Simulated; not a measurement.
**HfO₃: competing structures**

Method: DFT PBE, scalar-relativistic, plane waves, PAW. Settings: cutoff 420 eV, Γ-centred meshes spaced at most about 0.3 Å⁻¹, and about 0.25 Å⁻¹ or finer for metals (2π included), Gaussian smearing. No spin polarisation.

The zero of energy is the elements' standard structures at the same level (O₂ as a molecule); no fitted shifts are applied.

Temperature and zero-point effects are left out. The comparison covers the computed candidates alone. The k mesh leaves some 4 meV/atom of noise in the energy of each metallic cell. Weakly bound directions are ill-defined at this level, which has no dispersion term (P2_1/m, P6_3/mcm), and this can change margins and order among such cells. These runs have no spin–orbit coupling, which can matter for Hf. Kohn–Sham gaps at this level usually fall short of measured ones.

Invented guesses were relaxed alike, and ends that match in structure were merged. ΔE counts from the first row. Coordination counts O atoms around Hf (those within 1.25 times the shortest such distance or 1.15 times the sum of covalent radii, 1.27 where that leaves under three; a plus sign parts nearer from farther groups). The ends were matched against large subsets of the Crystallography Open Database and the Materials Project, so a missing match doesn't prove that a structure is unreported.

| # | reached from | type and space group | atoms | Å³/atom | coordination | ΔE (meV/atom) | gap on mesh (eV) | in databases |
| --- | --- | --- | --- | --- | --- | --- | --- | --- |
| 1 | a known structure type | P2_1/m (No. 11) | 8 | 12.9 | Hf 8 | 0 | 3.40 | - |
| 2 | random cell | Pm-3n (No. 223) | 8 | 8.9 | Hf 12 | 374 | 0.00 | no match |
| 3 | YCd3 type (Cmcm) | Cmcm (No. 63) | 8 | 9.5 | Hf 11 | 583 | 0.00 | no match |
| 4 | Ni3Sn (D0_19) type (P6_3/mmc) | P6_3/mmc (No. 194) | 8 | 9.3 | Hf 12 | 776 | 0.00 | no match |
| 5 | anti-K3N type (P6_3/mcm) | P6_3/mcm (No. 193) | 8 | 13.1 | Hf 6 | 834 | 0.00 | no match |
| 6 | ZnAg3 type (I4/mmm) | I4/mmm (No. 139) | 4 | 9.2 | Hf 12 | 868 | 0.00 | no match |
| 7 | InAg3 type (P-6m2) | P-6m2 (No. 187) | 4 | 12.9 | Hf 2+6 | 918 | 0.28 | no match |
| 8 | Cu3Au (L1_2) type (Pm-3m) | Pm-3m (No. 221) | 4 | 9.2 | Hf 12 | 928 | 0.00 | no match |
| 9 | random cell | BiF3 (D0_3), Fm-3m (No. 225) | 4 | 9.3 | Hf 8+6 | 958 | 0.00 | no match |
| 10 | VFe3 type (Cmmm), changed on relaxing | P4/mmm (No. 123) | 4 | 10.9 | Hf 2+8 | 968 | 0.00 | no match |

The lowest: Space group P2_1/m (No. 11), monoclinic, a = 4.085 Å, b = 3.239 Å, c = 7.850 Å, β = 96.1°. Hf is surrounded by 8 O at 2.14–2.21 Å; around O on its first site lie 1 O at 1.50 Å and 2 Hf at 2.14 Å; O on its second site is surrounded by 4 Hf at 2.20–2.21 Å; O on its third site has 1 O at 1.50 Å and 2 Hf at 2.15 Å. Its energy over the elements is −2.385 eV/atom. A negative formation energy is needed for stability but isn't enough: competing phases decide. An observed structure of this formula, if there is one, may be missing.

```cif
data_structure
_symmetry_space_group_name_H-M 'P2_1/m'
_symmetry_Int_Tables_number 11
_cell_length_a 4.0851
_cell_length_b 3.2388
_cell_length_c 7.8505
_cell_angle_alpha 90.000
_cell_angle_beta 96.090
_cell_angle_gamma 90.000
_cell_volume 103.28
loop_
_atom_site_label
_atom_site_type_symbol
_atom_site_symmetry_multiplicity
_atom_site_Wyckoff_symbol
_atom_site_fract_x
_atom_site_fract_y
_atom_site_fract_z
_atom_site_occupancy
Hf1 Hf 2 e 0.28025 0.75000 0.64884 1
O1 O 2 e 0.87285 0.75000 0.19913 1
O2 O 2 e 0.24147 0.25000 0.45767 1
O3 O 2 e 0.49484 0.25000 0.80144 1
```

The second: Space group Pm-3n (No. 223), cubic, a = 4.141 Å. Hf is surrounded by 12 O at 2.31 Å; O is surrounded by 2 O at 2.07 Å, 4 Hf at 2.31 Å and 8 O at 2.54 Å. Counting O atoms around Hf, the first has Hf 8 and the second has Hf 12. The first holds O–O pairs (shortest 1.50 Å, as in peroxide); in the second the shortest O–O distance is 2.07 Å. Cells relaxed within their symmetry can be saddle points.

```xyz
8
Lattice="4.1407 0.0000 0.0000 0.0000 4.1407 0.0000 0.0000 0.0000 4.1407" Properties=species:S:1:pos:R:3 pbc="T T T"
Hf    0.0000    0.0000    0.0000
Hf    2.0703    2.0703    2.0703
O     1.0352    0.0000    2.0703
O     3.1055    0.0000    2.0703
O     2.0703    1.0352    0.0000
O     2.0703    3.1055    0.0000
O     0.0000    2.0703    1.0352
O     0.0000    2.0703    3.1055
```

Some types were kept out of the candidates beforehand, so the set may lack a known form.
